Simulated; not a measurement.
Wurtzite BP was relaxed with r2SCAN, strained in 2 ways (changes of length per length), its atoms relaxed again with r2SCAN, and run with PBE in a PAW code. All values are calculated for a non-magnetic cell, which may be hypothetical.

Uniaxial -5.11 % along x, other directions held. Input:
```yaml
crystal:
  lattice:
    - [3.0277624891, 0.0, 0.0]
    - [-1.5138812445, 2.7633251472, 0.0]
    - [0.0, 0.0, 5.295371567]
  atoms:
    - { symbol: B, position: [0.3354975431, 0.6709950862, 0.0016323808] }
    - { symbol: B, position: [0.6645024569, 0.3290049138, 0.5016323808] }
    - { symbol: P, position: [0.3348999445, 0.669799889, 0.3733676192] }
    - { symbol: P, position: [0.6651000555, 0.330200111, 0.8733676192] }
kpoints:
  mp_grid: { grid: [12, 12, 6] }
  band_path:
    path:
      - [0.0, 0.0, 0.0]
      - [0.5, 0.0, 0.0]
      - [0.3333333333, 0.3333333333, 0.0]
      - [0.0, 0.0, 0.5]
      - [0.5, 0.0, 0.5]
      - [0.3333333333, 0.3333333333, 0.5]
    npoints: 1
hamiltonian:
  xc: pbe
scf:
  occupations: { method: fermi_dirac, width: 0.02 }
  n_extra_bands: 5
output:
  forces: true
  stress: true
  eigenvalues: true
```

Main results, then levels in eV from the Fermi energy at the points of the path (names of the unstrained zone, bands numbered from 0):
```
Crystal: 4 atoms, lattice volume = 44.305 Å³
Basis set: ecut = 420 eV, 861 PW (Γ)
Symmetry: 4 space group operations
Space group: Cmc21 (ITA 36)
k-points: 172 of 864 (time reversal used)
Free energy (F): -1824.657333 eV
Fermi energy:    10.878220 eV
--- Forces (eV/Å), atoms counted from 1 ---
  atom   1  B       0.00000      0.03248      0.03127
  atom   2  B       0.00000    -0.03248      0.03127
  atom   3  P       0.00000      0.03034    -0.03126
  atom   4  P       0.00000    -0.03034    -0.03126
--- Stress (GPa, compression-positive) ---
       25.681248       0.000000       0.000000
        0.000000       4.826654       0.000000
        0.000000       0.000000       2.521555
  P = ⅓ Tr σ = 11.0098 GPa (110.098 kbar)
```
```tsv
point	band_5	band_6	band_7	band_8	band_9	band_10
Γ	-1.203	-0.769	-0.167	1.939	2.260	2.708
M	-5.233	-4.916	-2.934	0.448	2.874	3.784
K	-5.871	-5.739	-5.671	0.181	6.583	6.803
A	-2.027	-1.398	-1.398	3.067	3.067	4.072
L	-4.321	-4.073	-4.073	1.429	1.429	1.991
H	-7.382	-3.665	-3.665	2.497	2.497	4.028
```

The PBE gap is indirect, 0.35 eV (Γ to K), below the direct gap of 2.11 eV at Γ. With the atoms held, the mean pressure is +11.01 GPa (compression positive).

Xy shear, engineering strain (angle) +3.96 %. These blocks change:
```yaml
crystal:
  lattice:
    - [3.1908130352, 0.0631780981, 0.0]
    - [-1.5406926797, 2.7317360982, 0.0]
    - [0.0, 0.0, 5.295371567]
  atoms:
    - { symbol: B, position: [0.3311385126, 0.6667975828, 0.0004254388] }
    - { symbol: B, position: [0.6688614874, 0.3332024172, 0.5004254388] }
    - { symbol: P, position: [0.3314336103, 0.6668873728, 0.3745745612] }
    - { symbol: P, position: [0.6685663897, 0.3331126272, 0.8745745612] }
```

```
Crystal: 4 atoms, lattice volume = 46.672 Å³
Basis set: ecut = 420 eV, 919 PW (Γ)
Symmetry: 2 space group operations
Space group: P21 (ITA 4)
k-points: 296 of 864 (time reversal used)
Free energy (F): -1824.809086 eV
Fermi energy:    10.074052 eV
--- Forces (eV/Å), atoms counted from 1 ---
  atom   1  B     -0.02213      0.00074      0.00594
  atom   2  B       0.02213    -0.00074      0.00594
  atom   3  P     -0.02085      0.00055    -0.00594
  atom   4  P       0.02085    -0.00055    -0.00594
--- Stress (GPa, compression-positive) ---
        1.439680      -6.957247       0.000000
       -6.957247       1.723433       0.000000
        0.000000       0.000000       0.974731
  P = ⅓ Tr σ = 1.3793 GPa (13.793 kbar)
```
```tsv
point	band_5	band_6	band_7	band_8	band_9	band_10
Γ	-0.930	-0.660	-0.309	1.933	2.344	2.697
M	-4.772	-4.499	-2.253	1.109	3.459	4.247
K	-5.575	-5.432	-5.289	0.549	6.705	6.786
A	-1.957	-1.586	-1.586	2.977	2.977	3.588
L	-3.890	-3.610	-3.610	1.997	1.997	2.207
H	-6.954	-3.343	-3.343	2.650	2.650	4.380
```

The PBE gap is indirect, 0.62 eV (Γ to M (-1/2, -1/2, 0)), below the direct gap of 2.24 eV at Γ. With the atoms held, the mean pressure is +1.38 GPa (compression positive).

Run times: of two timed runs behind this (PBE single point; inputs of 4 atoms), the shorter took 3.8 s of wall time and the longer 6.2 s, on 4 threads (processor not recorded). The program was a development build.
